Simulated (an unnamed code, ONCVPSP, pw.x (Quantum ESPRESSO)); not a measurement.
# From atom to crystal: ONCV potential for calcium (Ca)

- Element: calcium
- Generator: ONCVPSP 4.0.1.1 (patched build)
- Type: optimised norm-conserving Vanderbilt (ONCV)
- Functional: PBE
- Relativity: scalar-relativistic
- Frozen core: [Ar]
- Valence charge: 2
- Reference configuration: 4s1.75 4p0.25
- Partial waves: 4s: rc 3.00 bohr, ncon 4, nbas 8, qcut 2.7 1/bohr, 2 projectors, debl 1.8 Ha; 4p: rc 3.25 bohr, ncon 4, nbas 7, qcut 2.7 1/bohr, 3 projectors, debl 3.8 Ha; d scattering state at 0.36 Ha: rc 2.55 bohr, ncon 4, nbas 9, qcut 3.8 1/bohr, 1 projector; f scattering state at 0.18 Ha: rc 3.05 bohr, ncon 4, nbas 9, qcut 3.8 1/bohr, 2 projectors, debl 2.7 Ha
- Local potential: polynomial inside 2.45 bohr (lpopt 5, dvloc0 0 Ha)
- Core correction: none

In the d channel the program set the typed energies aside and used -0.082 Ha.

Crystal test: sc Ca in pw.x 7.5, no spin, 9³ k-points, Fermi–Dirac smearing 0.01 Ry, cutoffs 35/140 Ry. The reference is all-electron LAPW (unnamed code) with the same functional, mesh and smearing; V0 and B0 come from Birch–Murnaghan fits to the pressures at five volumes. Errors are pseudo minus all-electron; Δ is the rms difference of the E(V) curves that follow from these fits, minima aligned, over ±6 % about the mean V0. Mesh and smearing are coarse, so the numbers serve the comparison and aren't converged zero-temperature values; the lattice is a test structure that the element need not adopt.

All-electron: a0 = 3.537 Å (V0 = 44.24 Å³/atom), B0 = 10.4 GPa.

Q: How far does the potential miss the all-electron equation of state?

A: mean pressure error (GPa): -2.09. The pressure does not cross zero within the volumes sampled, so no fit is given. This is a poor potential for the solid.

```tsv
V (Å³/atom)	P all-electron (GPa)	P pseudo (GPa)
42.077	0.56	-1.83
43.185	0.26	-1.97
44.292	-0.01	-2.08
45.399	-0.26	-2.19
46.507	-0.48	-2.28
```

Q: At the middle volume, how do free energy and pressure move when the wave cutoff is lowered (ecutrho kept at four times it)?

A:

```
cutoff (Ry)  shift of F (meV/atom)  shift of P (GPa)
         16                  +71.9             -0.48
         21                  +50.2             +0.01
         28                   +4.9             -0.10
```

Input at the middle volume:

```
&control
  calculation='scf', prefix='x', pseudo_dir='./', outdir='./tmp', tstress=.true., disk_io='low'
/
&system
  ibrav=0, nat=1, ntyp=1, ecutwfc=35, ecutrho=140, nbnd=8,
  occupations='smearing', smearing='fd', degauss=0.01
/
&electrons
  conv_thr=1e-09, mixing_beta=0.4, electron_maxstep=70
/
ATOMIC_SPECIES
Ca 1.0 Ca.UPF
CELL_PARAMETERS angstrom
  3.53814068 0.00000000 0.00000000
  0.00000000 3.53814068 0.00000000
  0.00000000 0.00000000 3.53814068
ATOMIC_POSITIONS crystal
Ca 0.0000 0.0000 0.0000
K_POINTS automatic
9 9 9 0 0 0
```

```bash
pw.x < Ca.scf.in > Ca.scf.out
```

Lines of the output:

```
Message from routine setup:
     using ibrav=0 with symmetry is DISCOURAGED, use correct ibrav instead
     lattice parameter (alat)  =       6.6861  a.u.
     unit-cell volume          =     298.8972 (a.u.)^3
     number of electrons       =         2.00
     number of Kohn-Sham states=            8
     kinetic-energy cutoff     =      35.0000  Ry
     charge density cutoff     =     140.0000  Ry
     scf convergence threshold =      1.0E-09
     Exchange-correlation= PBE
     number of k points=    35  Fermi-Dirac smearing, width (Ry)=  0.0100
     iteration #  1     ecut=    35.00 Ry     beta= 0.40
     total energy              =      -1.42425081 Ry
     estimated scf accuracy    <       0.00331502 Ry
     iteration #  2     ecut=    35.00 Ry     beta= 0.40
     total energy              =      -1.42816191 Ry
     estimated scf accuracy    <       0.00298795 Ry
     iteration #  3     ecut=    35.00 Ry     beta= 0.40
     negative rho (up, down):  1.750E-05 0.000E+00
     total energy              =      -1.43006002 Ry
     estimated scf accuracy    <       0.00127358 Ry
     iteration #  4     ecut=    35.00 Ry     beta= 0.40
     negative rho (up, down):  4.475E-07 0.000E+00
     total energy              =      -1.43161336 Ry
     estimated scf accuracy    <       0.00003655 Ry
     iteration #  5     ecut=    35.00 Ry     beta= 0.40
     c_bands:  1 eigenvalues not converged
     c_bands:  1 eigenvalues not converged
     total energy              =      -1.43185975 Ry
     estimated scf accuracy    <       0.00003316 Ry
     iteration #  6     ecut=    35.00 Ry     beta= 0.40
     total energy              =      -1.43186524 Ry
     estimated scf accuracy    <       0.00000026 Ry
     iteration #  7     ecut=    35.00 Ry     beta= 0.40
     total energy              =      -1.43186918 Ry
     estimated scf accuracy    <       0.00000122 Ry
     iteration #  8     ecut=    35.00 Ry     beta= 0.40
     total energy              =      -1.43186996 Ry
     estimated scf accuracy    <          5.7E-09 Ry
     iteration #  9     ecut=    35.00 Ry     beta= 0.40
     total energy              =      -1.43187006 Ry
     estimated scf accuracy    <       0.00000010 Ry
     iteration # 10     ecut=    35.00 Ry     beta= 0.40
     the Fermi energy is     1.4316 ev
!    total energy              =      -1.43187012 Ry
     estimated scf accuracy    <          2.7E-10 Ry
     smearing contrib. (-TS)   =      -0.00480756 Ry
     The total energy is F=E-TS. E is the sum of the following terms:
     one-electron contribution =       0.98165777 Ry
     hartree contribution      =       0.00528774 Ry
     xc contribution           =      -0.71658183 Ry
     ewald contribution        =      -1.69742624 Ry
     convergence has been achieved in  10 iterations
          total   stress  (Ry/bohr**3)                   (kbar)     P=      -20.85
```

The run at the middle volume (35 k-points, 10 iterations) took about 8.2 s on one core of a shared host (Neoverse-N1, 64 threads, 124 GiB, load 56).
